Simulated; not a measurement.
Level of theory: DFT PBE, scalar-relativistic, plane waves, PAW. All cells share a 420 eV cutoff and Γ-centred k meshes spaced at most about 0.3 Å⁻¹ (about 0.25 or finer for metals, 2π included). No spin polarisation.

Each guess is relaxed in cell and atoms at zero pressure, on a coarse mesh first where it starts far from rest and then on a converged one. The steps can't lower the symmetry of the start, but it can rise. Energies are static (0 K, no zero-point motion).

Two unrelaxed guesses for GeSb3Te:

A.

```xyz
5
Lattice="3.5326 2.0396 3.8695 -3.5326 2.0396 3.8695 0.0000 -4.0791 3.8695" Properties=species:S:1:pos:R:3 pbc="T T T"
Ge    0.0000    0.0000    5.8043
Sb    0.0000    2.0396    3.8695
Sb   -1.7663   -1.0198    3.8695
Sb    1.7663   -1.0198    3.8695
Te    0.0000    0.0000    0.0000
```

B.

```xyz
5
Lattice="4.9246 0.0000 0.0000 0.0000 4.9246 0.0000 0.0000 0.0000 4.9246" Properties=species:S:1:pos:R:3 pbc="T T T"
Ge    2.4623    2.4623    2.4623
Sb    2.4623    2.4623    0.0000
Sb    2.4623    0.0000    2.4623
Sb    0.0000    2.4623    2.4623
Te    0.0000    0.0000    0.0000
```

Task: Where do they end, and which end is lower?

Result: A ends lower, by 297 meV/atom. A: R-3m at 33.5 Å³/atom → R-3m at 32.3 Å³/atom; B: Pm-3m at 23.9 Å³/atom → Pm-3m (antiperovskite type) at 30.8 Å³/atom. Counting all near atoms (for each partner element, those within 1.25 times its shortest distance or 1.15 times the sum of covalent radii, where it is the nearest in units of that sum or under 1.3; the shortest distance is added where it is long for a bond), the end of A has Ge 6, Sb 8, Te 6 and the end of B has Ge 6, Sb 2, Te 12 from 3.8 Å. End of A. Conventional cell: a = 6.508 Å, c = 13.197 Å. Around Ge lie 6 Sb at 2.89 Å; Sb has 2 Ge at 2.89 Å, 4 Sb at 3.25 Å and 2 Te at 3.25 Å; Te is surrounded by 6 Sb at 3.25 Å. End of B. Conventional cell: a = 5.362 Å. Ge has 6 Sb at 2.68 Å; Sb has 2 Ge at 2.68 Å, 4 Te at 3.79 Å and 8 Sb at 3.79 Å; around Te lie 12 Sb at 3.79 Å.

Ends held by symmetry can be saddle points. Neither end is the lowest form computed: that has space group P4mm (No. 99) and lies 121 meV/atom below the better end. Even the lowest of the cells shown lies +0.32 eV/atom against the elements. These runs have no spin–orbit coupling, which can matter for Sb and Te. Some types were kept out of the candidates beforehand, so the set may lack a known form.
